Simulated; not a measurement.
Computed with DFT PBE, scalar-relativistic, plane waves, PAW. All cells share a 420 eV cutoff and Γ-centred k meshes spaced at most about 0.3 Å⁻¹ (about 0.25 or finer for metals, 2π included). Spin is collinear in cells that carry moments; the others ran without spin or lost their moments.

All energies are static (0 K, no zero-point motion).

Two relaxed structures of C3N2:

1. (parallel moments up to 2.0 μB)

```yaml
crystal:
  lattice:
    - [2.50214, 0.00000, 0.00000]
    - [0.00000, 6.64901, 0.00000]
    - [0.00000, 0.00000, 7.60948]
  atoms:
    - { symbol: C, position: [0.00000, 0.00000, 0.50000] }
    - { symbol: C, position: [0.50000, 0.00000, 0.00000] }
    - { symbol: C, position: [0.00000, 0.00000, 0.00000] }
    - { symbol: N, position: [0.50000, 0.00000, 0.50000] }
    - { symbol: N, position: [0.50000, 0.50000, 0.50000] }
```

2. (no moments)

```yaml
crystal:
  lattice:
    - [1.16946, 0.67519, 9.41670]
    - [-1.16946, 0.67519, 9.41670]
    - [0.00000, -1.35037, 9.41670]
  atoms:
    - { symbol: C, position: [0.00000, 0.00000, 0.00000] }
    - { symbol: C, position: [0.24839, 0.24839, 0.24839] }
    - { symbol: C, position: [0.75161, 0.75161, 0.75161] }
    - { symbol: N, position: [0.42924, 0.42924, 0.42924] }
    - { symbol: N, position: [0.57076, 0.57076, 0.57076] }
```

Task: Which would you expect to be lower, and how large is the difference?

Result: Cell 2 is lower, by 274 meV/atom. Cell 1 has space group Pmmm (No. 47), 25.3 Å³/atom and no gap on its mesh; cell 2 has space group R-3m (No. 166), 8.9 Å³/atom and no gap. Counting N atoms around C (those within 1.25 times the shortest such distance or 1.15 times the sum of covalent radii; the shortest distance is added where it is long for a bond; a slash parts the counts of unlike sites), cell 1 has C 2/4 from 4.0 Å/2+4 from 3.8 Å and cell 2 has C 3/6 from 3.0 Å. Cell 1 holds C–C chains (shortest 1.25 Å); in cell 2 the shortest C–C distance is 2.34 Å. Their magnetic states differ too. Even the lower one lies +1.59 eV/atom against the reference forms of the elements (uncorrected), so neither is stable at this level. Both come from invented guesses. The lowest form computed isn't among them: it has space group P-3m1 (No. 164), 5.7 Å³/atom and lies 0.44 eV/atom below the best shown.

Weakly bound directions are ill-defined at this level, which has no dispersion term (Pmmm, R-3m), and this can change margins and order among such cells. Another magnetic order may lie lower. Cells relaxed within their symmetry can be saddle points. Some candidate types were left out of the draw beforehand, so a known form may be missing.
